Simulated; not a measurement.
## MgSnO3, settings compared

Launch command:

```bash
dft run input.yaml --threads 1 --pin off --max-ram 2560MiB --backend cpu --events-out ev --progress --plain --runs-dir out
```

input.yaml:

```yaml
crystal:
  lattice:
    - [0.0, -3.121111, 4.553497]
    - [2.576805, -1.761078, -4.553497]
    - [3.336654, 1.761078, 4.553497]
  atoms:
    - { symbol: Mg, position: [0.6383, 0.3617, 0.0851] }
    - { symbol: Mg, position: [0.3617, 0.6383, 0.9149] }
    - { symbol: Sn, position: [0.8488, 0.1512, 0.4536] }
    - { symbol: Sn, position: [0.1512, 0.8488, 0.5464] }
    - { symbol: O, position: [0.04, 0.557, 0.744] }
    - { symbol: O, position: [0.443, 0.227, 0.744] }
    - { symbol: O, position: [0.773, 0.96, 0.744] }
    - { symbol: O, position: [0.96, 0.443, 0.256] }
    - { symbol: O, position: [0.557, 0.773, 0.256] }
    - { symbol: O, position: [0.227, 0.04, 0.256] }
  symmetry: { tolerance: 0.0003 }
kpoints:
  mp_grid: { grid: [4, 4, 4], shift: [0, 0, 0] }
magnetization:
  spin_polarized: false
scf:
  occupations: { method: fermi_dirac }
hamiltonian:
  pseudopotentials: { kind: paw }
  xc: pbe
basis:
  ecutwfc: 420
output:
  forces: true
  stress: true
  eigenvalues: true
```

Origin of the cell: a known structure type with other elements, at an estimated volume, so it need not be a known compound.

The smearing width isn't typed, so it takes its default of 0.1 eV.

Output of this run (shortened):

```
SCF iter   1: F=—  HF=-19305.706003 eV  Δρ=1.36e-3  dr2=1.72e-3  defer=12
SCF iter   2: F=—  HF=-19305.707864 eV  Δρ=5.63e-4  dr2=1.70e-4  defer=17
SCF iter   3: F=—  HF=-19305.708215 eV  Δρ=2.91e-4  dr2=4.92e-5  defer=11
SCF iter   4: F=—  HF=-19305.708363 eV  Δρ=3.92e-5  dr2=1.73e-6  defer=11
SCF iter   5: F=—  HF=-19305.708365 eV  Δρ=1.25e-5  dr2=1.63e-7  defer=11
SCF iter   6: F=-19305.708365 eV  HF=-19305.708365 eV  Δρ=3.39e-6  dr2=1.32e-8
SCF 1 converged in 6 iterations: F = -19305.708365 eV  dr2 = 1.32e-8
SCF converged after 6 iterations
Free energy (F): -19305.708365 eV
Harris-Foulkes:  -19305.708365 eV  (|F-HF|=1.76e-8)
Internal energy: -19305.708343 eV  (E = F + TS)
E sigma→0 (E₀):  -19305.708354 eV
Entropy (-TS):   -0.000023 eV (-0.002 meV/atom)
Fermi energy:    7.419501 eV
--- Per-component energies (eV) ---
  E_band       = -897.482324
  E_kinetic    = 1570.544004
  E_local      = -6825.931774  (includes V_loc(G=0)·N_el)
  E_nonlocal   = 417.417907
  E_hartree    = 2888.910693
  E_xc         = -1258.977026
  E_vxc        = -824.547978  (∫ρ·V_xc dr)
  E_paw        = -9825.691989  (= ΣΔE_a)
  E_vpaw       = -1012.800505  (= ΣTr[D̂ρ^β])
  E_aug_tail   = 0.014529  (compensation charges beyond the density's cutoff)
  E_ewald      = -6271.994685
  E_smearing   = -0.000023  (= −TS)
  Σ components = -19305.708365   (vs F -19305.708365, Δ=0.00e0)
--- Forces (eV/Å), atoms counted from 1 ---
  atom   1  Mg    -0.148426    -0.078339    -0.053696
  atom   2  Mg     0.148426     0.078339     0.053696
  atom   3  Sn     0.078300     0.041327     0.028327
[… 2 lines left out …]
  atom   6  O      0.074233    -0.277372    -0.237048
  atom   7  O     -0.223251     0.242490    -0.173192
  atom   8  O      0.187115     0.142528    -0.288638
  atom   9  O     -0.074233     0.277372     0.237048
  atom  10  O      0.223251    -0.242490     0.173192
  max |Σ_I F_I| component: 1.39e-16 eV/Å
--- Stress (GPa, compression-positive) ---
      -11.701829       0.307300       0.210633
        0.307299     -12.121868       0.111171
        0.210633       0.111171     -12.207859
  P = ⅓ Tr σ = -12.0105 GPa (-120.105 kbar)
```

The same input was run again with these changes:

1. `scf.mixing.algorithm` default → broyden; `scf.mixing.beta` default → 0.7; `scf.algorithm` default → density_mixing
2. `scf.mixing.algorithm` default → msr1; `scf.mixing.beta` default → 0.9
3. `accuracy` default → medium; `scf.mixing.algorithm` default → broyden; `scf.mixing.beta` default → 0.1

| run | end | SCF iterations | P (GPa) | max force component (eV/Å) | moment (μB) | ΔE(σ→0) (meV/atom) |
| --- | --- | --- | --- | --- | --- | --- |
| base | converged | 6 | -12.01 | 0.289 | – | 0 |
| 1 | converged | 6 | -12.01 | 0.289 | – | 0.00 |
| 2 | converged | 6 | -12.01 | 0.289 | – | 0.00 |
| 3 | converged | 9 | -12.01 | 0.289 | – | 0.00 |

Energies are compared only where functional, datasets, charge and starting cell are the same.

The base run took 4.3 s of wall time on 1 CPU thread(s) of a shared host, from the program's own first density.
